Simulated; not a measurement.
Method: DFT PBE, scalar-relativistic, plane waves, PAW. All cells share a 420 eV cutoff and Γ-centred k meshes spaced at most about 0.3 Å⁻¹ (about 0.25 or finer for metals, 2π included). No spin polarisation in the final relaxations.

Temperature and zero-point effects are left out.

Two relaxed structures of HfBr₅:

A.

```cif
data_structure
_symmetry_space_group_name_H-M 'P6/mmm'
_symmetry_Int_Tables_number 191
_cell_length_a 5.3796
_cell_length_b 5.3796
_cell_length_c 5.9043
_cell_angle_alpha 90.000
_cell_angle_beta 90.000
_cell_angle_gamma 120.000
_cell_volume 147.98
loop_
_atom_site_label
_atom_site_type_symbol
_atom_site_symmetry_multiplicity
_atom_site_Wyckoff_symbol
_atom_site_fract_x
_atom_site_fract_y
_atom_site_fract_z
_atom_site_occupancy
Hf1 Hf 1 b 0.00000 0.00000 0.50000 1
Br1 Br 4 h 0.66667 0.33333 0.73949 1
Br2 Br 1 a 0.00000 0.00000 0.00000 1
```

B.

```cif
data_structure
_symmetry_space_group_name_H-M 'F-43m'
_symmetry_Int_Tables_number 216
_cell_length_a 8.5396
_cell_length_b 8.5396
_cell_length_c 8.5396
_cell_angle_alpha 90.000
_cell_angle_beta 90.000
_cell_angle_gamma 90.000
_cell_volume 622.75
loop_
_atom_site_label
_atom_site_type_symbol
_atom_site_symmetry_multiplicity
_atom_site_Wyckoff_symbol
_atom_site_fract_x
_atom_site_fract_y
_atom_site_fract_z
_atom_site_occupancy
Hf1 Hf 4 a 0.00000 0.00000 0.00000 1
Br1 Br 16 e 0.12539 0.37461 0.12539 1
Br2 Br 4 d 0.25000 0.25000 0.75000 1
```

Question: Which would you expect to be lower, and how large is the difference?

Answer: A is lower, by 0.49 eV/atom. A has space group P6/mmm (No. 191), 24.7 Å³/atom and no gap on its mesh; B has space group F-43m (No. 216), 25.9 Å³/atom and no gap. Counting Br atoms around Hf (those within 1.25 times the shortest such distance or 1.15 times the sum of covalent radii, 1.27 where that leaves under three; a plus sign parts nearer from farther groups; the shortest distance is added where it exceeds 1.18 times the sum of covalent radii), A has Hf 2+12 and B has Hf 16 from 3.5 Å. The denser one is the lower, and pressure would at first widen the difference. Even the lower one lies +0.05 eV/atom against the reference forms of the elements (uncorrected), so neither is stable at this level. Both come from invented guesses. A third cell relaxed alike, in P-62m, lies 0.84 eV/atom below the lower of the two.

Spin–orbit coupling, which can matter for Hf, is left out. In P6/mmm, F-43m an odd number of electrons in the primitive cell allows no gap without spin; a larger cell or a magnetic state could open one. A magnetic state wasn't ruled out in cells without spin, among them F-43m. Cells relaxed within their symmetry can be saddle points.

Cost: 3 of the runs behind this (PBE cell relaxation; inputs of 6 atoms) needed 93 s to 6.7 min of wall time each, on one thread of Intel Xeon at 2.5 GHz (Skylake/Cascade Lake). Launch command: `dft run input.yaml --threads 1 --pin off --max-ram 2560MiB --backend cpu --events-out ev --progress --plain --runs-dir out`. The hosts were shared with other jobs. The program was a development build.
